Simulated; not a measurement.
All numbers below come from DFT PBE, scalar-relativistic, plane waves, PAW, and for the lanthanide a 4f-in-core norm-conserving potential. Settings: cutoff 630 eV, Γ-centred meshes spaced at most about 0.3 Å⁻¹, and about 0.25 Å⁻¹ or finer for metals (2π included), Gaussian smearing. No spin polarisation in the final relaxations.

All energies are static (0 K, no zero-point motion).

Two forms of DyZr2Se were relaxed alike.

A.

```cif
data_structure
_symmetry_space_group_name_H-M 'P4/mmm'
_symmetry_Int_Tables_number 123
_cell_length_a 4.0481
_cell_length_b 4.0481
_cell_length_c 5.9936
_cell_angle_alpha 90.000
_cell_angle_beta 90.000
_cell_angle_gamma 90.000
_cell_volume 98.22
loop_
_atom_site_label
_atom_site_type_symbol
_atom_site_symmetry_multiplicity
_atom_site_Wyckoff_symbol
_atom_site_fract_x
_atom_site_fract_y
_atom_site_fract_z
_atom_site_occupancy
Dy1 Dy 1 d 0.50000 0.50000 0.50000 1
Zr1 Zr 1 b 0.00000 0.00000 0.50000 1
Zr2 Zr 1 c 0.50000 0.50000 0.00000 1
Se1 Se 1 a 0.00000 0.00000 0.00000 1
```

B.

```cif
data_structure
_symmetry_space_group_name_H-M 'P4/mmm'
_symmetry_Int_Tables_number 123
_cell_length_a 5.3288
_cell_length_b 5.3288
_cell_length_c 3.5594
_cell_angle_alpha 90.000
_cell_angle_beta 90.000
_cell_angle_gamma 90.000
_cell_volume 101.07
loop_
_atom_site_label
_atom_site_type_symbol
_atom_site_symmetry_multiplicity
_atom_site_Wyckoff_symbol
_atom_site_fract_x
_atom_site_fract_y
_atom_site_fract_z
_atom_site_occupancy
Dy1 Dy 1 d 0.50000 0.50000 0.50000 1
Zr1 Zr 2 f 0.00000 0.50000 0.00000 1
Se1 Se 1 a 0.00000 0.00000 0.00000 1
```

**Question.** Which form is favoured at zero pressure, and by what margin per atom?

**Answer.** B is lower, by 0.37 eV/atom. A has space group P4/mmm (No. 123), 24.6 Å³/atom and no gap on its mesh; B has space group P4/mmm (No. 123), 25.3 Å³/atom and no gap. Counting Dy or Zr atoms around Se (for each partner element, those within 1.25 times its shortest distance or 1.15 times the sum of covalent radii, where it is the nearest in units of that sum or under 1.3), A has Se 6 and B has Se 4. Both come from invented guesses. A third cell relaxed alike, in P4/mmm, lies 257 meV/atom below the lower of the two.

In P4/mmm at 24.6 Å³/atom, P4/mmm at 25.3 Å³/atom an odd number of valence electrons (the lanthanide is held trivalent, its 4f shell in the core) allows no gap without spin; another valence of the lanthanide, a larger cell or a magnetic state could open one. Cells relaxed within their symmetry can be saddle points.

The lanthanide is trivalent by construction, without f bands, f moments or other valences.

Time and hardware: 3 of the runs behind this (PBE cell relaxation; inputs of 4 atoms) needed 6 to 11 min of wall time each, on one thread of Intel Xeon Platinum 8259CL (Skylake/Cascade Lake). Launch command: `dft run input.yaml --threads 1 --pin off --max-ram 2560MiB --backend cpu --events-out ev --progress --plain --runs-dir out`. The hosts were shared, and the program was a development build.
